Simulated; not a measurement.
The calculation used DFT PBE, scalar-relativistic, plane waves, PAW. Settings: cutoff 420 eV, Γ-centred meshes spaced at most about 0.3 Å⁻¹, and about 0.25 Å⁻¹ or finer for metals (2π included), Gaussian smearing. Collinear spin in cells that started with moments and kept them past the coarse steps, no spin elsewhere.

All energies are static (0 K, no zero-point motion).

Two forms of TaTiF4 were relaxed alike.

1. (site moments Ti 1.2; Ta 0.5 μB)

```
CELL_PARAMETERS angstrom
3.02607 0.00000 0.00000
0.00000 3.02607 0.00000
0.00000 0.00000 9.21092
ATOMIC_POSITIONS crystal
Ti 0.00000 0.00000 0.50000
Ta 0.00000 0.00000 0.00000
F 0.50000 0.50000 0.00000
F 0.50000 0.50000 0.24699
F 0.50000 0.50000 0.75301
F 0.50000 0.50000 0.50000
```

2. (site moments Ti 0.4; Ta 0.3 μB)

```
CELL_PARAMETERS angstrom
0.00000 3.21018 3.21018
3.21018 0.00000 3.21018
3.21018 3.21018 0.00000
ATOMIC_POSITIONS crystal
Ti 0.25000 0.25000 0.25000
Ta 0.50000 0.50000 0.50000
F 0.87485 0.87485 0.87485
F 0.37545 0.87485 0.87485
F 0.87485 0.87485 0.37545
F 0.87485 0.37545 0.87485
```

Question: Which would you expect to be lower, and how large is the difference?

Answer: Cell 1 is lower, by 290 meV/atom. Cell 1 has space group P4/mmm (No. 123), 14.1 Å³/atom and no gap on its mesh; cell 2 has space group F-43m (No. 216), 11.0 Å³/atom and no gap. Counting F atoms around Ta and Ti (those within 1.25 times the shortest such distance or 1.15 times the sum of covalent radii; the shortest distance is added where it is long for a bond), cell 1 has Ta 4, Ti 4 and cell 2 has Ta 12, Ti 12 from 2.7 Å. The lower one is the more open, so pressure narrows the difference. Both come from invented guesses.

Spin–orbit coupling, which can matter for Ta, is left out. In such compounds of Ti a zero gap at this level may well be an artefact, since no Hubbard U is applied. The magnetic state reached may not be the lowest. Cells relaxed within their symmetry can be saddle points. Some structure types and database cells were kept out of the candidates from the start, so a known form may be missing.

Cost: of two of the runs behind this (PBE cell relaxation; inputs of 6 atoms), the shorter took 78 s of wall time and the longer 5.5 min, on one thread of Intel Xeon Platinum 8259CL (Skylake/Cascade Lake). Launch command: `dft run input.yaml --threads 1 --pin off --max-ram 2560MiB --backend cpu --events-out ev --progress --plain --runs-dir out`. The hosts were shared with other jobs. The program was a development build.
